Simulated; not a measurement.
Input

```yaml
crystal:
  lattice:
    - [2.6734723204, 0.0, 0.0]
    - [-1.3367361602, 2.3152949458, 0.0]
    - [0.0, 0.0, 4.7739588365]
  atoms:
    - { symbol: V, position: [0.3333333333, 0.6666666667, 0.25] }
    - { symbol: V, position: [0.6666666667, 0.3333333333, 0.75] }
hamiltonian:
  xc: rpbe
  pseudopotentials:
    kind: paw
    paw:
      V: "pseudopotentials/V.paw"
basis:
  ecutwfc: 420
  fft_grid_basis: typed
kpoints:
  mp_grid: { grid: [15, 15, 8], shift: [0, 0, 0] }
magnetization:
  spin_polarized: false
scf:
  occupations: { method: fermi_dirac, width: 0.1 }
  lower_state_search: "off"
output:
  stress: true
```

and its output:

```
Engine: dft, aarch64-unknown-linux-gnu
Pseudopotentials: kind: paw
Pseudopotential: V, paw, valence charge 13, recommended cutoff 420 eV (normal) 
Functional definition: RPBE
  parameter kappa = 0.804
  parameter beta = 0.06672455060314922
  exchange = rpbe_x(kappa = kappa, mu = beta*pi^2/3)
  correlation = pbe_c(beta = beta)
Crystal: 2 atoms, lattice volume = 29.550 Å³
Basis set: ecut = 420 eV, 573 PW (Γ)
Bands: 17, of which v1, the nominal top of the filled ones, is band 13 counted from 1 (12 counted from 0)
Symmetry: 24 space group operations
Space group: P63/mmc (ITA 194), of the structure as read, at distance tolerance 3.1e-5 Å
k-points: 135 of 1800
Non-local potential: V, projectors of the file, l = 0: 3, l = 1: 2, l = 2: 3, l = 3: 1
PAW form: soft (Blöchl's): semilocal exchange-correlation on the pseudo side does not see the compensation charge
PAW frozen core: V, regenerated for the run's functional, and the local potential with it (the file was generated under x = pbe(κ = 0.804, μ = 0.2195149727645171), c = pbe(β = 0.06672455060314922))
PAW one-centre angular grid: V, 590 points (default); XC on 64 Gauss nodes
Initial density: superposition of atomic densities (neutral atoms: chi_scale 0, normalization atom), corrected by the library's trained network
Initial wavefunctions: pseudopotential atomic-orbital guess
Functional: x = rpbe, c = pbe(β = 0.06672455060314922)
SCF iter   1: F=—  HF=-5833.197504 eV  |F-HF|=—  |Δ(HF+E_count)|=         —  Δρ=5.58e-3  dr2=5.36e-3  ethr=1.77e-3  ⟨swp⟩=3.7  Hψ=8382  notcnv=0
SCF iter   2: F=—  HF=-5833.196796 eV  |F-HF|=—  |Δ(HF+E_count)|=   7.07e-4  Δρ=2.64e-3  dr2=1.25e-3  ethr=2.06e-5  ⟨swp⟩=1.0  Hψ=3384  notcnv=0
SCF iter   3: F=—  HF=-5833.196648 eV  |F-HF|=—  |Δ(HF+E_count)|=   1.48e-4  Δρ=4.67e-4  dr2=2.48e-5  ethr=4.80e-6  ⟨swp⟩=2.0  Hψ=2886  notcnv=0
SCF iter   4: F=—  HF=-5833.196646 eV  |F-HF|=—  |Δ(HF+E_count)|=   2.10e-6  Δρ=6.96e-5  dr2=7.03e-7  ethr=9.53e-8  ⟨swp⟩=2.3  Hψ=3527  notcnv=0
SCF iter   5: F=—  HF=-5833.196647 eV  |F-HF|=—  |Δ(HF+E_count)|=   7.16e-7  Δρ=3.64e-5  dr2=2.78e-7  ethr=2.71e-9  ⟨swp⟩=2.0  Hψ=4101  notcnv=0
SCF iter   6: F=-5833.196647 eV  HF=-5833.196647 eV  |F-HF|=8.53e-9  |Δ(HF+E_count)|=   2.85e-8  Δρ=6.95e-6  dr2=9.59e-9  ethr=3.85e-10  ⟨swp⟩=2.0  Hψ=9105  notcnv=0
SCF 1 converged in 6 iterations: F = -5833.196647 eV  dr2 = 9.59e-9
SCF converged after 6 iterations
Free energy (F): -5833.196647 eV
Harris-Foulkes:  -5833.196647 eV  (|F-HF|=8.53e-9)
Internal energy: -5833.068705 eV  (E = F + TS)
E sigma→0 (E₀):  -5833.132676 eV
Entropy (-TS):   -0.127942 eV (-63.971 meV/atom)
Fermi energy:    15.275285 eV
--- Per-component energies (eV) ---
  E_band       = -331.092790
  E_kinetic    = 668.594531
  E_local      = -1924.100594  (includes V_loc(G=0)·N_el)
  E_nonlocal   = -93.276597
  E_hartree    = 869.939373
  E_xc         = -259.814829
  E_vxc        = -328.617939  (∫ρ·V_xc dr)
  E_paw        = -2233.457425  (= ΣΔE_a)
  E_vpaw       = -393.565813  (= ΣTr[D̂ρ^β])
  E_aug_tail   = 0.000545  (compensation charges beyond the density's cutoff)
  E_ewald      = -2860.850005
  E_core_change = -0.103703  (= ΣΔE_core)
  E_smearing   = -0.127942  (= −TS)
  E_closure    = 0.000000  (closes the sum)
  Σ components = -5833.196647   (vs F -5833.196647, Δ=0.00e0)
--- Stress (GPa, compression-positive) ---
       -5.896835      -0.000000      -0.000000
        0.000000      -5.896835       0.000000
       -0.000000       0.000000      -5.755123
  P = ⅓ Tr σ = -5.8496 GPa (-58.496 kbar)
```

The RPBE equation of state behind this (2 atoms in its input) needed 1.8 s (wall time) on 2 threads of Arm Neoverse V1. The host was shared, and the program was a development build.
